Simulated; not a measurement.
Level of theory: DFT PBE, scalar-relativistic, plane waves, PAW. Settings: cutoff 420 eV, Γ-centred meshes spaced at most about 0.3 Å⁻¹ (2π included), Gaussian smearing. No spin polarisation in the final relaxations.

Temperature and zero-point effects are left out.

Two forms of Al₃GaN₄ were relaxed alike.

A.

```cif
data_structure
_symmetry_space_group_name_H-M 'Cmmm'
_symmetry_Int_Tables_number 65
_cell_length_a 5.8311
_cell_length_b 8.2453
_cell_length_c 2.9153
_cell_angle_alpha 90.000
_cell_angle_beta 90.000
_cell_angle_gamma 90.000
_cell_volume 140.17
loop_
_atom_site_label
_atom_site_type_symbol
_atom_site_symmetry_multiplicity
_atom_site_Wyckoff_symbol
_atom_site_fract_x
_atom_site_fract_y
_atom_site_fract_z
_atom_site_occupancy
Al1 Al 2 a 0.00000 0.00000 0.00000 1
Al2 Al 4 f 0.25000 0.25000 0.50000 1
Ga1 Ga 2 b 0.50000 0.00000 0.00000 1
N1 N 4 i 0.50000 0.74635 0.00000 1
N2 N 4 h 0.75749 0.00000 0.50000 1
```

B.

```cif
data_structure
_symmetry_space_group_name_H-M 'P-4m2'
_symmetry_Int_Tables_number 115
_cell_length_a 3.1420
_cell_length_b 3.1420
_cell_length_c 8.8600
_cell_angle_alpha 90.000
_cell_angle_beta 90.000
_cell_angle_gamma 90.000
_cell_volume 87.47
loop_
_atom_site_label
_atom_site_type_symbol
_atom_site_symmetry_multiplicity
_atom_site_Wyckoff_symbol
_atom_site_fract_x
_atom_site_fract_y
_atom_site_fract_z
_atom_site_occupancy
Al1 Al 2 f 0.50000 0.50000 0.25417 1
Al2 Al 1 d 0.00000 0.00000 0.50000 1
Ga1 Ga 1 a 0.00000 0.00000 0.00000 1
N1 N 2 g 0.50000 0.00000 0.13279 1
N2 N 2 g 0.00000 0.50000 0.37697 1
```

**Question.** Which is lower in energy, and by how much?

**Answer.** B is lower, by 251 meV/atom. A has Al and Ga ordered on rock salt sites, space group Cmmm (No. 65), 8.8 Å³/atom and a gap of 2.54 eV on its mesh; B has Al and Ga ordered on zinc blende sites, space group P-4m2 (No. 115), 10.9 Å³/atom and a gap of 3.21 eV. Counting N atoms around Al and Ga (those within 1.25 times the shortest such distance or 1.15 times the sum of covalent radii), A has Al 6, Ga 6 and B has Al 4, Ga 4. The lower one is the more open, so pressure narrows the difference. In A, Al on a site of symmetry mmm has 6 N at 2.03 Å; around Ga lie 6 N at 2.09 Å; N on a site of symmetry m2m is surrounded by 5 Al at 2.03–2.06 Å and 1 Ga at 2.09 Å; 2 more sites not described. In B, Al on a site of symmetry 2mm is surrounded by 4 N at 1.90–1.91 Å; around Ga lie 4 N at 1.96 Å; N on its first site is surrounded by 2 Al at 1.90 Å and 2 Ga at 1.96 Å; 2 more sites not described. Both come from invented guesses.

Kohn–Sham gaps at this level usually fall short of measured ones. Cells relaxed within their symmetry can be saddle points.

Run times: of two of the runs behind this (PBE cell relaxation; inputs of 8 atoms), the shorter took 20 s of wall time and the longer 35 s, on one thread of Intel Xeon at 2.7 GHz. Launch command: `dft run input.yaml --threads 1 --pin off --max-ram 2560MiB --backend cpu --events-out ev --progress --plain --runs-dir out`. The hosts were shared, and the program was a development build.
